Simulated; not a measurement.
TiSe2 as a single layer and stacked, in the program: the sheet was relaxed with r2SCAN, the bulk with r2SCAN+rVV10. All cells are spin-unpolarised, without nuclear motion, and some may be hypothetical.

1T monolayer:
```xyz
3
Lattice="3.5565 0.0000 0.0000 -1.7782 3.0800 0.0000 0.0000 0.0000 30.4903" Properties=species:S:1:pos:R:3 pbc="T T F"
Ti    0.0000    0.0000    9.0000
Se    0.0000    2.0533   10.5195
Se    1.7782    1.0267    7.4805
```
Two periodic directions, a and b.

CdI2 type:
```cif
data_structure
_symmetry_space_group_name_H-M 'P-3m1'
_symmetry_Int_Tables_number 164
_cell_length_a 3.5408
_cell_length_b 3.5408
_cell_length_c 6.0906
_cell_angle_alpha 90.000
_cell_angle_beta 90.000
_cell_angle_gamma 120.000
_cell_volume 66.13
loop_
_atom_site_label
_atom_site_type_symbol
_atom_site_symmetry_multiplicity
_atom_site_Wyckoff_symbol
_atom_site_fract_x
_atom_site_fract_y
_atom_site_fract_z
_atom_site_occupancy
Ti1 Ti 1 a 0.00000 0.00000 0.00000 1
Se1 Se 2 d 0.33333 0.66667 0.24999 1
```

Bulk gaps (eV; d direct, i indirect): CdI2 type: r2SCAN none (overlap 0.38).

(1) What happens to the gap in the single layer?

(2) How does the in-plane lattice length compare?

Results:

(1) r2SCAN none (overlap 0.18) eV. With r2SCAN that is +0.20 eV against CdI2 type.

(2) 3.556 Å in the sheet, 3.541 Å in CdI2 type (the functionals differ).

Spin-orbit coupling is left out.

Where bands overlap the cell is a metal at that level, and these k meshes limit energies, forces and stress. Overlaps of a few tenths of an eV in semilocal functionals can be an artefact that a hybrid or GW lifts.

Cost: 8 timed runs behind this (inputs of 3 atoms) needed 2 to 34 s of wall time each (median 7.7 s), on 2 to 4 threads of AMD EPYC 7R13 (Zen 3) or Intel Xeon Platinum 8375C (Ice Lake), plus one NVIDIA H100 GPU for 2 of the runs. Of these: r2SCAN single point (2 runs), 3.7 to 12 s each on 2 to 4 threads; r2SCAN relaxation, 8.3 s on one NVIDIA H100 GPU, with 2 threads; r2SCAN+rVV10 relaxation, 34 s on 4 threads. Each time covers all that its run computed. The hosts were shared with other jobs. The program was a development build.
